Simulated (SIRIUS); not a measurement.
# CuO (P-6m2) in SIRIUS: a series of runs, part 4 of 4

SIRIUS 7.12.0. The steps go on from the part before.

**7. Equation of state, WC, 10.03 Å³/atom (volume scaled by 1.04)**

Contents of sirius.json:

```json
{
  "control": {
    "processing_unit": "cpu",
    "std_evp_solver_name": "lapack",
    "gen_evp_solver_name": "lapack",
    "verbosity": 2,
    "print_forces": false,
    "ortho_rf": true,
    "use_second_variation": true,
    "rmt_max": 3.0,
    "num_bands_to_print": 22,
    "save_wf": true
  },
  "parameters": {
    "electronic_structure_method": "full_potential_lapwlo",
    "xc_functionals": ["XC_GGA_X_WC", "XC_GGA_C_PBE"],
    "core_relativity": "dirac",
    "valence_relativity": "iora",
    "num_fv_states": 22,
    "smearing": "fermi_dirac",
    "smearing_width": 0.0018374661,
    "pw_cutoff": 24,
    "gk_cutoff": 4.62,
    "lmax_apw": 12,
    "lmax_rho": 8,
    "lmax_pot": 8,
    "num_mag_dims": 0,
    "auto_rmt": 0,
    "ngridk": [6, 6, 5],
    "shiftk": [0, 0, 0],
    "num_dft_iter": 80,
    "energy_tol": 1e-07,
    "density_tol": 1e-05,
    "use_symmetry": true
  },
  "settings": {"tol_ne": 1e-10},
  "iterative_solver": {"type": "exact"},
  "mixer": {"type": "anderson", "beta": 0.5, "max_history": 8},
  "unit_cell": {
    "lattice_vectors": [[5.4304104529, 0.0, 0.0], [-2.7152052169, 4.7028734077, 0.0], [0.0, 0.0, 5.2998115492]],
    "atom_types": ["Cu", "O"],
    "atom_files": {"Cu": "Cu.json", "O": "O.json"},
    "atoms": {"Cu": [[0.0, 0.0, 0.0]], "O": [[0.6666666667, 0.3333333333, 0.5]]}
  }
}
```

Contents of Cu.json:

```json
{
  "name": "copper",
  "symbol": "Cu",
  "number": 29,
  "mass": 63.546,
  "rmin": 1e-06,
  "rmt": 2.34,
  "nrmt": 800,
  "rinf": 15.61,
  "core": "1s2s2p",
  "valence": [
    {"basis": [{"enu": 0.0, "dme": 0, "n": 0, "auto": 0}, {"enu": 0.0, "dme": 1, "n": 0, "auto": 0}]},
    {"l": 0, "n": 1, "basis": [{"enu": 0.1, "dme": 0, "n": 0, "auto": 0}]},
    {"l": 1, "n": 2, "basis": [{"enu": 0.1, "dme": 0, "n": 0, "auto": 0}]},
    {"l": 2, "n": 3, "basis": [{"enu": 0.1, "dme": 0, "n": 0, "auto": 0}]},
    {"l": 3, "n": 4, "basis": [{"enu": 0.1, "dme": 0, "n": 0, "auto": 0}]}
  ],
  "lo": [
    {"l": 0, "basis": [{"enu": 0.1, "dme": 0, "n": 0, "auto": 0}, {"enu": 0.1, "dme": 1, "n": 0, "auto": 0}]},
    {
      "l": 0,
      "basis": [{"enu": -3.9059, "dme": 0, "n": 3, "auto": 1}, {"enu": -3.9059, "dme": 1, "n": 3, "auto": 1}]
    },
    {"l": 0, "basis": [{"enu": -3.9059, "dme": 1, "n": 3, "auto": 1}, {"enu": 0.1, "dme": 0, "n": 0, "auto": 0}]},
    {"l": 0, "basis": [{"enu": 0.1, "dme": 0, "n": 0, "auto": 0}, {"enu": 3.0221, "dme": 0, "n": 0, "auto": 0}]},
    {"l": 1, "basis": [{"enu": 0.1, "dme": 0, "n": 0, "auto": 0}, {"enu": 0.1, "dme": 1, "n": 0, "auto": 0}]},
    {
      "l": 1,
      "basis": [{"enu": -2.3653, "dme": 0, "n": 3, "auto": 1}, {"enu": -2.3653, "dme": 1, "n": 3, "auto": 1}]
    },
    {"l": 1, "basis": [{"enu": -2.3653, "dme": 1, "n": 3, "auto": 1}, {"enu": 0.1, "dme": 0, "n": 0, "auto": 0}]},
    {"l": 1, "basis": [{"enu": 0.1, "dme": 0, "n": 0, "auto": 0}, {"enu": 3.4604, "dme": 0, "n": 0, "auto": 0}]},
    {"l": 2, "basis": [{"enu": 0.1, "dme": 0, "n": 0, "auto": 0}, {"enu": 0.1, "dme": 1, "n": 0, "auto": 0}]},
    {"l": 2, "basis": [{"enu": 0.1, "dme": 1, "n": 0, "auto": 0}, {"enu": 0.1, "dme": 2, "n": 0, "auto": 0}]},
    {"l": 2, "basis": [{"enu": 0.1, "dme": 0, "n": 0, "auto": 0}, {"enu": 2.949, "dme": 0, "n": 0, "auto": 0}]},
    {"l": 3, "basis": [{"enu": 0.1, "dme": 0, "n": 0, "auto": 0}, {"enu": 0.1, "dme": 1, "n": 0, "auto": 0}]},
    {"l": 3, "basis": [{"enu": 0.1, "dme": 0, "n": 0, "auto": 0}, {"enu": 3.2777, "dme": 0, "n": 0, "auto": 0}]}
  ],
  "free_atom": [... radial grid and density of the free atom, the start of the SCF ...]
}
```

Contents of O.json:

```json
{
  "name": "oxygen",
  "symbol": "O",
  "number": 8,
  "mass": 15.9994,
  "rmin": 1e-06,
  "rmt": 1.56,
  "nrmt": 800,
  "rinf": 11.55,
  "core": "1s",
  "valence": [
    {"basis": [{"enu": 0.0, "dme": 0, "n": 0, "auto": 0}, {"enu": 0.0, "dme": 1, "n": 0, "auto": 0}]},
    {"l": 0, "n": 1, "basis": [{"enu": -0.1172, "dme": 0, "n": 0, "auto": 0}]},
    {"l": 1, "n": 2, "basis": [{"enu": 0.1, "dme": 0, "n": 0, "auto": 0}]},
    {"l": 2, "n": 3, "basis": [{"enu": 0.1, "dme": 0, "n": 0, "auto": 0}]},
    {"l": 3, "n": 4, "basis": [{"enu": 0.1, "dme": 0, "n": 0, "auto": 0}]}
  ],
  "lo": [
    {
      "l": 0,
      "basis": [{"enu": -0.1172, "dme": 0, "n": 0, "auto": 0}, {"enu": -0.1172, "dme": 1, "n": 0, "auto": 0}]
    },
    {
      "l": 0,
      "basis": [{"enu": -0.1172, "dme": 1, "n": 0, "auto": 0}, {"enu": -0.1172, "dme": 2, "n": 0, "auto": 0}]
    },
    {
      "l": 0,
      "basis": [{"enu": -0.1172, "dme": 0, "n": 0, "auto": 0}, {"enu": 4.8138, "dme": 0, "n": 0, "auto": 0}]
    },
    {"l": 1, "basis": [{"enu": 0.1, "dme": 0, "n": 0, "auto": 0}, {"enu": 0.1, "dme": 1, "n": 0, "auto": 0}]},
    {"l": 1, "basis": [{"enu": 0.1, "dme": 1, "n": 0, "auto": 0}, {"enu": 0.1, "dme": 2, "n": 0, "auto": 0}]},
    {"l": 1, "basis": [{"enu": 0.1, "dme": 0, "n": 0, "auto": 0}, {"enu": 5.7706, "dme": 0, "n": 0, "auto": 0}]},
    {"l": 2, "basis": [{"enu": 0.1, "dme": 0, "n": 0, "auto": 0}, {"enu": 0.1, "dme": 1, "n": 0, "auto": 0}]},
    {"l": 2, "basis": [{"enu": 0.1, "dme": 1, "n": 0, "auto": 0}, {"enu": 0.1, "dme": 2, "n": 0, "auto": 0}]},
    {"l": 2, "basis": [{"enu": 0.1, "dme": 0, "n": 0, "auto": 0}, {"enu": 6.5103, "dme": 0, "n": 0, "auto": 0}]},
    {"l": 3, "basis": [{"enu": 0.1, "dme": 0, "n": 0, "auto": 0}, {"enu": 0.1, "dme": 1, "n": 0, "auto": 0}]}
  ],
  "free_atom": [... radial grid and density of the free atom, the start of the SCF ...]
}
```

Contents of sirius_start.json:

```json
{
  "control": {
    "processing_unit": "cpu",
    "std_evp_solver_name": "lapack",
    "gen_evp_solver_name": "lapack",
    "verbosity": 1,
    "print_forces": false,
    "ortho_rf": true,
    "use_second_variation": true,
    "rmt_max": 3.0,
    "num_bands_to_print": 22,
    "save_wf": false
  },
  "parameters": {
    "electronic_structure_method": "full_potential_lapwlo",
    "xc_functionals": ["XC_LDA_X", "XC_LDA_C_PW"],
    "core_relativity": "dirac",
    "valence_relativity": "iora",
    "num_fv_states": 22,
    "smearing": "fermi_dirac",
    "smearing_width": 0.0055123983,
    "pw_cutoff": 24,
    "gk_cutoff": 3.69,
    "lmax_apw": 12,
    "lmax_rho": 8,
    "lmax_pot": 8,
    "num_mag_dims": 0,
    "auto_rmt": 0,
    "ngridk": [2, 2, 2],
    "shiftk": [0, 0, 0],
    "num_dft_iter": 30,
    "energy_tol": 0.01,
    "density_tol": 0.05,
    "use_symmetry": true
  },
  "settings": {"tol_ne": 1e-10},
  "iterative_solver": {"type": "exact"},
  "mixer": {"type": "anderson", "beta": 0.5, "max_history": 8},
  "unit_cell": {
    "lattice_vectors": [[5.4304104529, 0.0, 0.0], [-2.7152052169, 4.7028734077, 0.0], [0.0, 0.0, 5.2998115492]],
    "atom_types": ["Cu", "O"],
    "atom_files": {"Cu": "Cu.json", "O": "O.json"},
    "atoms": {"Cu": [[0.0, 0.0, 0.0]], "O": [[0.6666666667, 0.3333333333, 0.5]]}
  }
}
```

On the command line:

```bash
OMP_NUM_THREADS=2 sirius.scf --input=sirius_start.json --output=start.json
OMP_NUM_THREADS=2 sirius.scf --input=sirius.json --output=output.json --task=1
```

Run time: 30 s. Hardware: 2 threads of Arm Neoverse V2, shared host; peak memory 0.45 GiB.

It converged, with:

* Free energy: -47067.2061 eV
* Band gap on the k mesh: none (metal or under the smearing width)
* All electrons inside the program's atomic spheres: Cu 27.94; O 6.89 (radii Cu 2.34, O 1.56 bohr)

Caveat: the k mesh is coarse (spacing up to 0.45 Å⁻¹), so the values aren't converged; an odd number of electrons without spin polarisation forces a metal; a magnetic or distorted state may lie lower; the run has no spin polarisation; semilocal functionals often make such compounds metallic where correlation or magnetic order opens a gap, which also shifts bond lengths.

**8. Equation of state, WC, 10.22 Å³/atom (volume scaled by 1.06)**

sirius.json: that of step 7 with these lines changed.

```diff
@@ -39,3 +39,3 @@
   "unit_cell": {
-    "lattice_vectors": [[5.4304104529, 0.0, 0.0], [-2.7152052169, 4.7028734077, 0.0], [0.0, 0.0, 5.2998115492]],
+    "lattice_vectors": [[5.464999987, 0.0, 0.0], [-2.732499984, 4.7328288231, 0.0], [0.0, 0.0, 5.3335692208]],
     "atom_types": ["Cu", "O"],
```

Contents of Cu.json:

```json
{
  "name": "copper",
  "symbol": "Cu",
  "number": 29,
  "mass": 63.546,
  "rmin": 1e-06,
  "rmt": 2.34,
  "nrmt": 800,
  "rinf": 15.61,
  "core": "1s2s2p",
  "valence": [
    {"basis": [{"enu": -0.01, "dme": 0, "n": 0, "auto": 0}, {"enu": -0.01, "dme": 1, "n": 0, "auto": 0}]},
    {"l": 0, "n": 1, "basis": [{"enu": 0.09, "dme": 0, "n": 0, "auto": 0}]},
    {"l": 1, "n": 2, "basis": [{"enu": 0.09, "dme": 0, "n": 0, "auto": 0}]},
    {"l": 2, "n": 3, "basis": [{"enu": 0.09, "dme": 0, "n": 0, "auto": 0}]},
    {"l": 3, "n": 4, "basis": [{"enu": 0.09, "dme": 0, "n": 0, "auto": 0}]}
  ],
  "lo": [
    {"l": 0, "basis": [{"enu": 0.09, "dme": 0, "n": 0, "auto": 0}, {"enu": 0.09, "dme": 1, "n": 0, "auto": 0}]},
    {
      "l": 0,
      "basis": [{"enu": -3.9159, "dme": 0, "n": 3, "auto": 1}, {"enu": -3.9159, "dme": 1, "n": 3, "auto": 1}]
    },
    {
      "l": 0,
      "basis": [{"enu": -3.9159, "dme": 1, "n": 3, "auto": 1}, {"enu": 0.09, "dme": 0, "n": 0, "auto": 0}]
    },
    {"l": 0, "basis": [{"enu": 0.09, "dme": 0, "n": 0, "auto": 0}, {"enu": 3.0121, "dme": 0, "n": 0, "auto": 0}]},
    {"l": 1, "basis": [{"enu": 0.09, "dme": 0, "n": 0, "auto": 0}, {"enu": 0.09, "dme": 1, "n": 0, "auto": 0}]},
    {
      "l": 1,
      "basis": [{"enu": -2.3753, "dme": 0, "n": 3, "auto": 1}, {"enu": -2.3753, "dme": 1, "n": 3, "auto": 1}]
    },
    {
      "l": 1,
      "basis": [{"enu": -2.3753, "dme": 1, "n": 3, "auto": 1}, {"enu": 0.09, "dme": 0, "n": 0, "auto": 0}]
    },
    {"l": 1, "basis": [{"enu": 0.09, "dme": 0, "n": 0, "auto": 0}, {"enu": 3.4504, "dme": 0, "n": 0, "auto": 0}]},
    {"l": 2, "basis": [{"enu": 0.09, "dme": 0, "n": 0, "auto": 0}, {"enu": 0.09, "dme": 1, "n": 0, "auto": 0}]},
    {"l": 2, "basis": [{"enu": 0.09, "dme": 1, "n": 0, "auto": 0}, {"enu": 0.09, "dme": 2, "n": 0, "auto": 0}]},
    {"l": 2, "basis": [{"enu": 0.09, "dme": 0, "n": 0, "auto": 0}, {"enu": 2.939, "dme": 0, "n": 0, "auto": 0}]},
    {"l": 3, "basis": [{"enu": 0.09, "dme": 0, "n": 0, "auto": 0}, {"enu": 0.09, "dme": 1, "n": 0, "auto": 0}]},
    {"l": 3, "basis": [{"enu": 0.09, "dme": 0, "n": 0, "auto": 0}, {"enu": 3.2677, "dme": 0, "n": 0, "auto": 0}]}
  ],
  "free_atom": [... radial grid and density of the free atom, the start of the SCF ...]
}
```

Contents of O.json:

```json
{
  "name": "oxygen",
  "symbol": "O",
  "number": 8,
  "mass": 15.9994,
  "rmin": 1e-06,
  "rmt": 1.56,
  "nrmt": 800,
  "rinf": 11.55,
  "core": "1s",
  "valence": [
    {"basis": [{"enu": -0.01, "dme": 0, "n": 0, "auto": 0}, {"enu": -0.01, "dme": 1, "n": 0, "auto": 0}]},
    {"l": 0, "n": 1, "basis": [{"enu": -0.1272, "dme": 0, "n": 0, "auto": 0}]},
    {"l": 1, "n": 2, "basis": [{"enu": 0.09, "dme": 0, "n": 0, "auto": 0}]},
    {"l": 2, "n": 3, "basis": [{"enu": 0.09, "dme": 0, "n": 0, "auto": 0}]},
    {"l": 3, "n": 4, "basis": [{"enu": 0.09, "dme": 0, "n": 0, "auto": 0}]}
  ],
  "lo": [
    {
      "l": 0,
      "basis": [{"enu": -0.1272, "dme": 0, "n": 0, "auto": 0}, {"enu": -0.1272, "dme": 1, "n": 0, "auto": 0}]
    },
    {
      "l": 0,
      "basis": [{"enu": -0.1272, "dme": 1, "n": 0, "auto": 0}, {"enu": -0.1272, "dme": 2, "n": 0, "auto": 0}]
    },
    {
      "l": 0,
      "basis": [{"enu": -0.1272, "dme": 0, "n": 0, "auto": 0}, {"enu": 4.8038, "dme": 0, "n": 0, "auto": 0}]
    },
    {"l": 1, "basis": [{"enu": 0.09, "dme": 0, "n": 0, "auto": 0}, {"enu": 0.09, "dme": 1, "n": 0, "auto": 0}]},
    {"l": 1, "basis": [{"enu": 0.09, "dme": 1, "n": 0, "auto": 0}, {"enu": 0.09, "dme": 2, "n": 0, "auto": 0}]},
    {"l": 1, "basis": [{"enu": 0.09, "dme": 0, "n": 0, "auto": 0}, {"enu": 5.7606, "dme": 0, "n": 0, "auto": 0}]},
    {"l": 2, "basis": [{"enu": 0.09, "dme": 0, "n": 0, "auto": 0}, {"enu": 0.09, "dme": 1, "n": 0, "auto": 0}]},
    {"l": 2, "basis": [{"enu": 0.09, "dme": 1, "n": 0, "auto": 0}, {"enu": 0.09, "dme": 2, "n": 0, "auto": 0}]},
    {"l": 2, "basis": [{"enu": 0.09, "dme": 0, "n": 0, "auto": 0}, {"enu": 6.5003, "dme": 0, "n": 0, "auto": 0}]},
    {"l": 3, "basis": [{"enu": 0.09, "dme": 0, "n": 0, "auto": 0}, {"enu": 0.09, "dme": 1, "n": 0, "auto": 0}]}
  ],
  "free_atom": [... radial grid and density of the free atom, the start of the SCF ...]
}
```

sirius_start.json: that of step 7 with these lines changed.

```diff
@@ -39,3 +39,3 @@
   "unit_cell": {
-    "lattice_vectors": [[5.4304104529, 0.0, 0.0], [-2.7152052169, 4.7028734077, 0.0], [0.0, 0.0, 5.2998115492]],
+    "lattice_vectors": [[5.464999987, 0.0, 0.0], [-2.732499984, 4.7328288231, 0.0], [0.0, 0.0, 5.3335692208]],
     "atom_types": ["Cu", "O"],
```

On the command line:

```bash
OMP_NUM_THREADS=2 sirius.scf --input=sirius_start.json --output=start.json
OMP_NUM_THREADS=2 sirius.scf --input=sirius.json --output=output.json --task=1
```

Run time: 30 s. Hardware: 2 threads of Arm Neoverse V2, shared host; peak memory 0.45 GiB.

Results (log left out):

```
Free energy                                       : -47067.1672 eV
Band gap on the k mesh                            : none (metal or under the smearing width)
All electrons inside the program's atomic spheres : Cu 27.91; O 6.88 (radii Cu 2.34, O 1.56 bohr)
```

Caveat: the k mesh is coarse (spacing up to 0.45 Å⁻¹), so the values aren't converged; an odd number of electrons without spin polarisation forces a metal; a magnetic or distorted state may lie lower; the run has no spin polarisation; semilocal functionals often make such compounds metallic where correlation or magnetic order opens a gap, which also shifts bond lengths.

**9. Equation of state, WC**

Potentials or basis: all-electron FP-LAPW, apw+lo standard.

This step only gathers the single runs of the series.

What came out:

| Item | Value |
| --- | --- |
| Equilibrium volume | 9.15 Å³/atom |
| Bulk modulus at fixed shape and positions | 200 GPa |
| Pressure derivative of the bulk modulus | 4.6 (rough: it moves with the points fitted) |

Energy against volume, from the lowest point:
```csv
volume (Å³/atom),energy (meV/atom)
9.064,0.00
9.257,0.24
9.450,5.42
9.643,14.73
9.836,27.76
10.028,44.09
10.221,63.54
```

Caveat: the k mesh is coarse (spacing up to 0.45 Å⁻¹), so the values aren't converged; the cell was scaled at fixed shape and fractional positions, which overstates the stiffness of a crystal with free parameters, most of all of layers and chains; the run has no spin polarisation.
